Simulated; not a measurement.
## A trial form of Sn2Ge

Level of theory: DFT PBE, scalar-relativistic, plane waves, PAW. Cutoff 420 eV, Gaussian smearing, Γ-centred meshes. Cell and atoms relax first on a coarse mesh, the cell is then made exact in the group found at 0.06 to 0.08 Å, and last on a converged mesh; the steps can't lower the symmetry of their start. No spin polarisation.

The cell of Sn2Ge is invented: random cell by space group and Wyckoff sites (P4/mmm, No. 123). Its size is a rough estimate.

```xyz
3
Lattice="3.6910 0.0000 0.0000 0.0000 3.6910 0.0000 0.0000 0.0000 6.7682" Properties=species:S:1:pos:R:3 pbc="T T T"
Sn    1.8455    1.8455    2.0412
Sn    1.8455    1.8455    4.7270
Ge    1.8455    1.8455    0.0000
```

The zero of energy is the elements' standard structures at the same level; no fitted shifts are applied. The references include grey tin.

Question: Describe the relaxed structure.

Answer: The symmetry stays P4/mmm (No. 123). The volume per atom shrinks by 13.3 %, from 30.7 to 26.7 Å³. The shortest distance goes from 2.04 Å (Sn–Ge) to 2.80 Å (Sn–Ge). The ratio c/a of the conventional cell changes by a factor of 1.57. Conventional cell: a = 3.031 Å, c = 8.706 Å. Sn has 1 Ge at 2.80 Å and 5 Sn at 3.03–3.11 Å; Ge has 2 Sn at 2.80 Å and 4 Ge at 3.03 Å.

```cif
data_structure
_symmetry_space_group_name_H-M 'P4/mmm'
_symmetry_Int_Tables_number 123
_cell_length_a 3.0308
_cell_length_b 3.0308
_cell_length_c 8.7064
_cell_angle_alpha 90.000
_cell_angle_beta 90.000
_cell_angle_gamma 90.000
_cell_volume 79.97
loop_
_atom_site_label
_atom_site_type_symbol
_atom_site_symmetry_multiplicity
_atom_site_Wyckoff_symbol
_atom_site_fract_x
_atom_site_fract_y
_atom_site_fract_z
_atom_site_occupancy
Sn1 Sn 2 h 0.50000 0.50000 0.32149 1
Ge1 Ge 1 c 0.50000 0.50000 0.00000 1
```

Question: How does it come out in energy, and is it a metal?

Answer: The formation energy is +0.21 eV/atom. The gap on the 12×12×4 mesh of the 3-atom cell is 0 eV (a metal).

The separate elements lie lower, so it is unstable against them.

The last run used Gaussian smearing of 0.10 eV. Symmetry constrained the relaxation, so the result can be a saddle point. Another cell of the same search, in P-3m1, lies 175 meV/atom lower, so this cell isn't the stable form at this level.

Run times: 3 of the runs behind this (PBE cell relaxation; inputs of 3 to 6 atoms) took 41 s to 3.6 min of wall time each, on one thread of Intel Xeon at 2.7 GHz. Launch command: `dft run input.yaml --threads 1 --pin off --max-ram 2560MiB --backend cpu --events-out ev --progress --plain --runs-dir out`. The hosts were shared, so the times are rough. The program was a development build.
